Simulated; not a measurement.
input.yaml

```yaml
crystal:
  lattice:
    - [0.0, 2.6096620394, 2.6096620394]
    - [2.6096620394, 0.0, 2.6096620394]
    - [2.6096620394, 2.6096620394, 0.0]
  atoms:
    - { symbol: Yb, position: [0.0, 0.0, 0.0] }
hamiltonian:
  xc: r2scan
  pseudopotentials:
    kind: paw
    paw:
      Yb: "pseudopotentials/Yb.paw"
basis:
  ecutwfc: 500
  fft_grid_basis: typed
kpoints:
  mp_grid: { grid: [10, 10, 10], shift: [0, 0, 0] }
magnetization:
  spin_polarized: false
scf:
  occupations: { method: methfessel_paxton, width: 1.0 }
  lower_state_search: "off"
output:
  stress: true
```

Terminal output

```
band count auto-derived: 17, from the close of a first SCF at 16 (N_el = 24.0; filled up to band 12; 16 by the electrons, moments and atoms)
Engine: dft, aarch64-unknown-linux-gnu
Pseudopotentials: kind: paw
Pseudopotential: Yb, paw, valence charge 24, recommended cutoff 500 eV (meta_gga) 
Functional definition: r2SCAN
  parameter k0 = 0.174
  parameter k1 = 0.065
  parameter a1 = 4.9479
  exchange = r2scan_x(k0 = k0, k1 = k1, a1 = a1)
  correlation = r2scan_c
Crystal: 1 atoms, lattice volume = 35.545 Å³
Basis set: ecut = 500 eV, 893 PW (Γ), exchange–correlation on 108×108×108 points (64 copies of the dense FFT grid, shifted against one another)
Bands: 16, of which v1, the nominal top of the filled ones, is band 12 counted from 1 (11 counted from 0)
Symmetry: 48 space group operations
Space group: Fm-3m (ITA 225), of the structure as read, at distance tolerance 3.3e-5 Å
k-points: 47 of 1000
Non-local potential: Yb, projectors of the file, l = 0: 3, l = 1: 2, l = 2: 2, l = 3: 3
PAW form: soft (Blöchl's): semilocal exchange-correlation on the pseudo side does not see the compensation charge
PAW frozen core: Yb, regenerated for the run's functional (the file was generated under x = pbe(κ = 0.804, μ = 0.2195149727645171), c = pbe(β = 0.06672455060314922))
PAW one-centre angular grid: Yb, 2702 points (default); XC on 160 Gauss nodes
Initial density: superposition of atomic densities (chi_scale 0.1, normalization cell)
Initial wavefunctions: pseudopotential atomic-orbital guess
Functional: x = r2scan, c = r2scan; τ floored in thin density (d = 2e-4 eV/Å³)
SCF iter   1: F=—  HF=-13805.538114 eV  |F-HF|=—  |Δ(HF+E_count)|=         —  Δρ=6.78e-2  dr2=1.32e0  dr2_τ=1.22e-3  ethr=3.10e-3  ⟨swp⟩=3.7  Hψ=3201  notcnv=0
SCF iter   2: F=—  HF=-13810.420071 eV  |F-HF|=—  |Δ(HF+E_count)|=    4.88e0  S|Δr|=    0.00e0  Δρ=5.21e-1  dr2=7.76e1  dr2_τ=1.17e-1  ethr=3.10e-3  ⟨swp⟩=5.0  Hψ=2657  notcnv=0  recentre
SCF iter   3: F=—  HF=-13805.485264 eV  |F-HF|=—  |Δ(HF+E_count)|=    4.93e0  S|Δr|=    0.00e0  Δρ=2.07e-2  dr2=1.22e-1  dr2_τ=2.01e-3  ethr=3.10e-3  ⟨swp⟩=3.3  Hψ=2203  notcnv=0
SCF iter   4: F=—  HF=-13805.487130 eV  |F-HF|=—  |Δ(HF+E_count)|=   1.87e-3  S|Δr|=    0.00e0  Δρ=1.46e-2  dr2=6.68e-2  dr2_τ=1.40e-3  ethr=5.07e-4  ⟨swp⟩=2.0  Hψ=1455  notcnv=0
SCF iter   5: F=—  HF=-13805.488229 eV  |F-HF|=—  |Δ(HF+E_count)|=   1.10e-3  S|Δr|=    0.00e0  Δρ=5.97e-3  dr2=1.09e-2  dr2_τ=1.02e-4  ethr=2.78e-4  ⟨swp⟩=1.0  Hψ=1088  notcnv=0
SCF iter   6: F=—  HF=-13805.488884 eV  |F-HF|=—  |Δ(HF+E_count)|=   6.54e-4  S|Δr|=    0.00e0  Δρ=6.94e-3  dr2=1.38e-2  dr2_τ=8.87e-6  ethr=4.55e-5  ⟨swp⟩=1.5  Hψ=793  notcnv=0
...
  k-point 1: bands = ["-42.7616", "-14.3238", "-14.2934", "-14.2934", "5.5456", "9.8791", "9.9362", "9.9455", "9.9455", "9.9979", "9.9979", "10.0097", "13.5298", "13.9901", "13.9901", "15.9450"]
  k-point 2: bands = ["-42.7571", "-14.4138", "-14.3052", "-14.3052", "6.2351", "9.8889", "9.9275", "9.9561", "9.9561", "9.9757", "9.9757", "10.0106", "12.7811", "14.1473", "14.1473", "15.8482"]
  k-point 46: bands = ["-42.7391", "-14.5494", "-14.4864", "-14.4189", "9.8719", "9.9189", "9.9196", "9.9250", "9.9592", "9.9768", "10.0232", "10.4864", "11.3110", "11.7769", "14.2324", "18.1297"]
Bands: 17, of which v1, the nominal top of the filled ones, is band 12 counted from 1 (11 counted from 0)
Initial density: handed on by an earlier stage of this run
iter 1 solved again at ethr=3.11e-9 eV; its pass at ethr=3.10e-3 eV (dr2=7.47e-7 eV) is discarded
SCF iter   1: F=—  HF=-13805.488127 eV  |F-HF|=—  |Δ(HF+E_count)|=         —  Δρ=1.36e-5  dr2=3.68e-8  dr2_τ=3.22e-9  ethr=3.11e-9  ⟨swp⟩=4.3  Hψ=6977  notcnv=0
SCF iter   2: F=—  HF=-13805.488127 eV  |F-HF|=—  |Δ(HF+E_count)|=   1.13e-7  S|Δr|=    0.00e0  Δρ=2.18e-5  dr2=1.64e-7  dr2_τ=3.89e-10  ethr=1.53e-10  ⟨swp⟩=5.1  Hψ=3110  notcnv=0
SCF iter   3: F=—  HF=-13805.488127 eV  |F-HF|=—  |Δ(HF+E_count)|=   2.28e-7  S|Δr|=    0.00e0  Δρ=1.05e-4  dr2=3.06e-6  dr2_τ=4.80e-9  ethr=1.53e-10  ⟨swp⟩=2.0  Hψ=1421  notcnv=0  recentre
SCF iter   4: F=-13805.488127 eV  HF=-13805.488127 eV  |F-HF|=5.07e-10  |Δ(HF+E_count)|=   2.33e-7  S|Δr|=    0.00e0  Δρ=2.17e-6  dr2=9.65e-10  dr2_τ=7.19e-11  ethr=1.53e-10  ⟨swp⟩=3.0  Hψ=3365  notcnv=0
SCF 2 converged in 4 iterations: F = -13805.488127 eV  dr2 = 9.65e-10
SCF converged after 15 iterations (11 of them on 16 bands)
Stability not checked: this state was not tested for a lower state beside it, because cold or Methfessel-Paxton smearing, or corrected tetrahedra, fill the levels in a way that the test cannot read (fill_not_monotonic; see scf.lower_state_search)
Free energy (F): -13805.488127 eV
Harris-Foulkes:  -13805.488127 eV  (|F-HF|=5.07e-10)
Internal energy: -13805.723082 eV  (E = F + TS)
E sigma→0 (E₀):  -13805.546866 eV
Entropy (-TS):   0.234955 eV (234.955 meV/atom)
Fermi energy:    10.741944 eV
Step filling:    the computed levels leave a gap of 0.0211 eV = 0.0 smearing widths at the electron count; against every level under it full and every level over it empty, smearing changes F+E_penalty+E_count by +386.304 meV and its σ→0 estimate by +327.566 meV
--- Per-component energies (eV) ---
  E_band       = -15.011220
  E_kinetic    = 355.335498
  E_local      = -6255.887106  (includes V_loc(G=0)·N_el)
  E_nonlocal   = 540.484547
  E_hartree    = 2717.441955
  E_xc         = -160.489415
  E_vxc        = -228.863696  (∫ρ·V_xc dr)
  E_paw        = -7360.481861  (= ΣΔE_a)
  E_vpaw       = 124.828311  (= ΣTr[D̂ρ^β])
  E_aug_tail   = 0.000002  (compensation charges beyond the density's cutoff)
  E_vtau       = 14.206878  (kinetic-family band-sum trace: ∫τ·v_τ [+ j·A + Jᵃ·Aᵃ] dr)
  E_ewald      = -3642.975907
  E_core_change = 0.849206  (= ΣΔE_core)
  E_smearing   = 0.234955  (= −TS)
  E_closure    = 0.000000  (closes the sum)
  Σ components = -13805.488127   (vs F -13805.488127, Δ=0.00e0)
--- Stress (GPa, compression-positive) ---
       -0.102492       0.000000      -0.000000
       -0.000000      -0.102492      -0.000000
        0.000000      -0.000000      -0.102492
  P = ⅓ Tr σ = -0.1025 GPa (-1.025 kbar)
--- Band table (eV; the first three rows and the last of 47) ---
  k-point 0: bands = ["-42.7636", "-14.2892", "-14.2892", "-14.2892", "5.3027", "9.8756", "9.9400", "9.9400", "9.9400", "10.0093", "10.0093", "10.0093", "13.8732", "13.8732", "13.8732", "16.0911", "16.0911"]
  k-point 1: bands = ["-42.7619", "-14.3241", "-14.2937", "-14.2937", "5.5456", "9.8791", "9.9362", "9.9455", "9.9455", "9.9979", "9.9979", "10.0097", "13.5297", "13.9900", "13.9900", "15.9448", "15.9448"]
  k-point 2: bands = ["-42.7573", "-14.4141", "-14.3054", "-14.3054", "6.2352", "9.8890", "9.9275", "9.9561", "9.9561", "9.9757", "9.9757", "10.0105", "12.7811", "14.1472", "14.1472", "15.8481", "15.8481"]
  k-point 46: bands = ["-42.7393", "-14.5496", "-14.4867", "-14.4191", "9.8719", "9.9189", "9.9195", "9.9250", "9.9592", "9.9768", "10.0233", "10.4864", "11.3110", "11.7769", "14.2324", "18.1295", "18.5322"]
```

Launched by

```sh
dft run input.yaml --threads 2 --pin off --max-ram 5120MiB --backend cpu --events-out ev --progress --plain --runs-dir out
```

On 2 threads of Arm Neoverse V2 (shared host) this took about 5.3 s of wall time and 9.8 s of CPU time, with 0.36 GiB at the peak.
